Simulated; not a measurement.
An input (plane waves, PAW) for LaAs (rocksalt structure) that has something wrong with it:

```yaml
crystal:
  lattice:
    - [0.0, 3.0965970998, 3.0965970998]
    - [3.0965970998, 0.0, 3.0965970998]
    - [3.0965970998, 3.0965970998, 0.0]
  atoms:
    - { symbol: La, position: [0.5, 0.5, 0.5] }
    - { symbol: As, position: [0.0, 0.0, 0.0] }
basis:
  ecutwfc: 420
  ecutrho_ratio: 4
kpoints:
  mp_grid: { grid: [10, 10, 10], kspacing: 0.3 }
hamiltonian:
  xc: pbe
scf:
  occupations: { method: gaussian, width: 0.05 }
  max_iter: 80
output:
  forces: true
  stress: true
magnetization:
  noncollinear: true
  spin_orbit: true
```

Launched as:
```sh
dft run input.yaml --threads 4 --pin off --max-ram 8192MiB --backend cpu --events-out ev --progress --plain --runs-dir out
```

Q: What is wrong with it?

A: Both a mesh and a spacing. Against the sound input: kpoints.mp_grid.kspacing: 0.3 (the cap on iterations is only a precaution).

What the program printed:

```
Error: invalid value for `kpoints.mp_grid.kspacing`: mutually exclusive with `grid` — set one or the other
```

The input was refused before any iteration. Cost: 0.07 s on 4 threads of AMD EPYC 9B45 (Zen 5) (shared host), peak memory 0.12 GiB. The run before the change (PBE with spin–orbit coupling, 420 eV, 10×10×10 mesh) gave:

```tsv
run	P (GPa)	gap on the mesh (eV)	cell moment (μB)	largest force component (eV/Å)
sound	0.0	metal	0.00 (no moment typed)	0.000
```

The start was a prototype's sites filled with these elements; the Crystallography Open Database holds the compound in this structure.
